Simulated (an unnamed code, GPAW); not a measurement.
## A script for Si₂HCl (GLLB-SC)

These are simulated results from GPAW 26.7.0, not measurements. The cell was built from a prototype and was relaxed with r2SCAN in plane waves (unnamed code). It may be hypothetical. It is a single sheet, repeated along a and b, with vacuum along c. All runs are without spin polarisation.

The sheet's in-plane cell has a = 3.882 Å, b = 3.882 Å (γ = 120.0°), and its outermost atoms lie 4.28 Å apart along the normal. Around Si lie 1 H at 1.50 Å and 3 Si at 2.36 Å; around Si lie 1 Cl at 2.06 Å and 3 Si at 2.36 Å; around H lie 1 Si at 1.50 Å; around Cl lie 1 Si at 2.06 Å.

GLLB-SC is a model potential. Its fundamental gap is the Kohn-Sham gap plus a derivative discontinuity, which the script evaluates at the band edges among the listed k points. Its total energy isn't variational and serves nothing here.

Input script:

```python
import json
from ase import Atoms
from gpaw import GPAW, PW, FermiDirac

atoms = Atoms(['Si', 'Si', 'H', 'Cl'],
              cell=[[3.88235979, 0.0, 0.0], [-1.94117989, 3.3622222, 0.0], [0.0, 0.0, 32.0992]],
              scaled_positions=[[0.333333333, 0.666666667, 0.322422534], [0.666666667, 0.333333333, 0.299760684], [0.333333333, 0.666666667, 0.369003368], [0.666666667, 0.333333333, 0.235523114]],
              pbc=True)
calc = GPAW(mode=PW(400), xc='GLLBSC', kpts={'size': (6, 6, 1), 'gamma': True},
            occupations=FermiDirac(0.02), maxiter=100, legacy_gpaw=True, txt='gpaw.txt')
atoms.calc = calc
res = {'energy': atoms.get_potential_energy(force_consistent=True)}
res['electrons'] = calc.get_number_of_electrons()
res['k'] = calc.get_ibz_k_points().tolist()
res['levels'] = [calc.get_eigenvalues(kpt=i).tolist() for i in range(len(res['k']))]
points = [[0.0, 0.0, 0.0], [0.5, 0.0, 0.0], [0.333333, 0.333333, 0.0]]
bands = calc.fixed_density(kpts=points, symmetry='off', nbands=round(res['electrons']) // 2 + 6, convergence={'bands': -2}, txt='bands.txt')
res['points'] = [bands.get_eigenvalues(kpt=i).tolist() for i in range(len(points))]
homo, lumo = bands.get_homo_lumo()
potential = calc.hamiltonian.xc.response.calculate_discontinuity_potential(homo, lumo)
res['discontinuity'] = bands.hamiltonian.xc.response.calculate_discontinuity(potential)
json.dump(res, open('results.json', 'w'))
print('free energy (eV):', round(res['energy'], 5))
```

Command: `python run.py`.

The log gpaw.txt, trimmed of paths, versions and times, then the last line on the terminal. An iter line gives the energy in eV and the logarithms of the changes of orbitals (plane waves alone) and density (c: converged):

```
___ ___ ___ _ _ _
 |   |   |_  | | | |

 | | | | | . | | | |

 |__ |  _|___|_____|  26.7.0
 |___|_|

Input parameters:
  kpts: {gamma: True,
         size: (6, 6, 1)}
  maxiter: 100
  mode: {ecut: 400.0,
         name: pw}
  occupations: {fixmagmom: False,
                name: fermi-dirac,
                width: 0.02}
  xc: GLLBSC

System changes: positions, numbers, cell, pbc, initial_charges, initial_magmoms

Initialize ...

species:
  Si:
    name:    Silicon
    Z:       14.0
    valence: 4
    core:    10
    charge:  0.0  # [|e|]
    compensation charges:
      type: gauss
      rc: 0.33  # [Å]
      lmax: 2
    cutoffs:
      filter: 1.86  # [Å]
      core: 2.06  # [Å]
    projectors
    | kind |    occ | energy [eV] | rcut [Å] |

    |------|--------|-------------|----------|

    |   3s |  2.000 |     -12.033 |    1.058 |

    |   3p |  2.000 |      -5.571 |    1.058 |

    |    s |        |      15.179 |    1.058 |

    |    p |        |      21.640 |    1.058 |

    |    d |        |       0.000 |    1.058 |

    Using partial waves for Si as LCAO basis

  H:
    name:    Hydrogen
    Z:       1.0
    valence: 1
    core:    0
    charge:  0.0  # [|e|]
    compensation charges:
      type: gauss
      rc: 0.15  # [Å]
      lmax: 2
    cutoffs:
      filter: 0.85  # [Å]
      core: 0.53  # [Å]
    projectors
    | kind |    occ | energy [eV] | rcut [Å] |

    |------|--------|-------------|----------|

    |   1s |  1.000 |     -10.450 |    0.476 |

    |    s |        |      16.761 |    0.476 |

    |    p |        |       0.000 |    0.476 |

    Using partial waves for H as LCAO basis

  Cl:
    name:    Chlorine
    Z:       17.0
    valence: 7
    core:    10
    charge:  0.0  # [|e|]
    compensation charges:
      type: gauss
      rc: 0.25  # [Å]
      lmax: 2
    cutoffs:
      filter: 1.40  # [Å]
      core: 1.49  # [Å]
    projectors
    | kind |    occ | energy [eV] | rcut [Å] |

    |------|--------|-------------|----------|

    |   3s |  2.000 |     -24.525 |    0.794 |

    |   3p |  5.000 |     -12.463 |    0.794 |

    |    s |        |       2.686 |    0.794 |

    |    p |        |      14.748 |    0.794 |

    |    d |        |       0.000 |    0.794 |

    Using partial waves for Cl as LCAO basis

Reference energy: -28290.189042  # eV

Spin-paired calculation

Convergence criteria:
 Maximum [total energy] change in last 3 cyles: 0.0005 eV / valence electron
 Maximum integral of absolute [dens]ity change: 0.0001 electrons / valence electron
 Maximum integral of absolute [eigenst]ate change: 4e-08 eV^2 / valence electron
 Maximum number of scf [iter]ations: 100
 (Square brackets indicate name in SCF output, whereas a 'c' in
 the SCF output indicates the quantity has converged.)

Symmetries present (total): 1

  ( 1  0  0)
  ( 0  1  0)
  ( 0  0  1)

36 k-points: 6 x 6 x 1 Monkhorst-Pack grid + [1/12,1/12,0.000000]
20 k-points in the irreducible part of the Brillouin zone
       k-points in crystal coordinates                weights
   0:     0.00000000    0.00000000    0.00000000          1/36
   1:     0.00000000    0.16666667    0.00000000          2/36
   2:     0.00000000    0.33333333    0.00000000          2/36
   3:     0.00000000    0.50000000    0.00000000          1/36
   4:     0.16666667   -0.33333333    0.00000000          2/36
   5:     0.16666667   -0.16666667    0.00000000          2/36
   6:     0.16666667    0.00000000    0.00000000          2/36
   7:     0.16666667    0.16666667    0.00000000          2/36
   8:     0.16666667    0.33333333    0.00000000          2/36
   9:     0.16666667    0.50000000    0.00000000          2/36
          ...
  19:     0.50000000    0.50000000    0.00000000          1/36

Wave functions: Plane wave expansion
  Cutoff energy: 400.000 eV
  Number of coefficients (min, max): 7524, 7643
  Pulay-stress correction: 0.000000 eV/Ang^3 (de/decut=0.000000)
  Using FFTW library
  ScaLapack parameters: grid=1x1, blocksize=None
  Wavefunction extrapolation:
    Improved wavefunction reuse through dual PAW basis

Occupation numbers: Fermi-Dirac:
  width: 0.0200  # eV

Eigensolver
   Davidson(niter=2)

Densities:
  Coarse grid: 18*18*150 grid
  Fine grid: 36*36*300 grid
  Total Charge: 0.000000

Density mixing:
  Method: separate
  Backend: msr1
  Linear mixing parameter: 0.05
  old densities: 10
  Width of damping distribution: 1.1
  Damping of long wavelength oscillations: 20

Hamiltonian:
  XC and Coulomb potentials evaluated on a 36*36*300 grid
  Using the GLLBSC Exchange-Correlation functional
  External potential:
    NoExternalPotential

XC parameters: GLLBSC functional being used consists of
  -----------------------------------------------------------------------
  | Weight | Module     | Description                                   |

  -----------------------------------------------------------------------
  |  1.000 | SCREENING  | GGA_X_PBE_SOL with 2 nearest neighbor stencil |

  |  1.000 | RESPONSE   | eps=0.0500 eV                                 |

  |  1.000 | XC         | GGA_C_PBE_SOL with 2 nearest neighbor stencil |

  -----------------------------------------------------------------------

Total number of cores used: 1

Number of atoms: 4
Number of atomic orbitals: 13
Number of bands in calculation: 13
Number of valence electrons: 16
Bands to converge: occupied

... initialized

Initializing position-dependent things.

Density initialized from atomic densities
Creating initial wave functions:
  13 bands from LCAO basis set
Positions:
   0 Si     0.000000    2.241481   10.349505    ( 0.0000,  0.0000,  0.0000)
   1 Si     1.941180    1.120741    9.622078    ( 0.0000,  0.0000,  0.0000)
   2 H      0.000000    2.241481   11.844713    ( 0.0000,  0.0000,  0.0000)
   3 Cl     1.941180    1.120741    7.560104    ( 0.0000,  0.0000,  0.0000)

Unit cell:
           periodic     x           y           z      points  spacing
  1. axis:    yes    3.882360    0.000000    0.000000    18     0.1868
  2. axis:    yes   -1.941180    3.362222    0.000000    18     0.1868
  3. axis:    yes    0.000000    0.000000   32.099200   150     0.2140

  Lengths:   3.882360   3.882360  32.099200
  Angles:   90.000000  90.000000 120.000000

Effective grid spacing dv^(1/3) = 0.2051

iter:   1   -18.871892
iter:   2   -19.458544   -0.86  -0.84
iter:   3   -18.842108   -1.52  -0.82
iter:   4   -18.828222   -1.16  -1.05
iter:   5   -18.477811   -2.21  -0.96
iter:   6   -18.265109   -2.36  -1.14
iter:   7   -18.247028   -3.18  -1.34
iter:   8   -18.184755   -3.32  -1.30
iter:   9   -18.043434   -2.52  -1.37
iter:  10   -18.031447   -3.04  -1.71
iter:  11   -18.001873   -3.06  -2.05
iter:  12   -18.002106   -4.06  -3.05
iter:  13   -17.998640c  -4.44  -3.07
iter:  14   -18.002204c  -4.98  -3.23
iter:  15   -18.001730c  -5.50  -3.66
iter:  16   -18.002211c  -6.02  -3.94
iter:  17   -18.002154c  -6.50  -4.23c
iter:  18   -18.002153c  -6.98  -4.73c
iter:  19   -18.002158c  -7.36  -5.16c
iter:  20   -18.002158c  -7.72c -5.08c

Converged after 20 iterations.

Energy contributions relative to reference atoms: (reference = -28290.189042)

Kinetic:        +45.181084
Potential:      -41.993494
External:        +0.000000
XC:             -21.225969
Entropy (-ST):   -0.000000
Local:           +0.036220
SIC:             +0.000000
--------------------------
Free energy:    -18.002158
Extrapolated:   -18.002158

GLLBSC response reference energy: -4.75346 eV (from HOMO)

Showing only first 2 kpts
 Kpt  Band  Eigenvalues  Occupancy
  0     6     -4.75343    2.00000
  0     7     -4.75340    2.00000
  0     8     -2.60600    0.00000
  0     9     -0.83040    0.00000

  1     6     -6.14227    2.00000
  1     7     -5.17231    2.00000
  1     8     -2.04201    0.00000
  1     9     -0.87477    0.00000

Fermi level: -3.05096

Gap: 2.138 eV
Transition (v -> c):
  (s=0, k=0, n=7, [0.00, 0.00, 0.00]) -> (s=0, k=19, n=8, [0.50, 0.50, 0.00])
Direct/indirect transitions are different
Direct gap: 2.147 eV
Transition at: (s=0, k=0, n=7, [0.00, 0.00, 0.00])

free energy (eV): -18.00216
```

The gap in the log is over the mesh alone; results.json adds the listed points. GLLB-SC gives a gap of 3.07 eV (2.138 eV Kohn-Sham over the listed points plus 0.931 eV discontinuity). On the same cell, plane-wave PBE (unnamed code, 12×12×1 k points and the special points) gives a gap of 1.86 eV and r2SCAN a gap of 2.14 eV; on shared hosts these took about 19 and 49 core-seconds on the 4-atom cell. Semilocal gaps usually lie below measured ones.
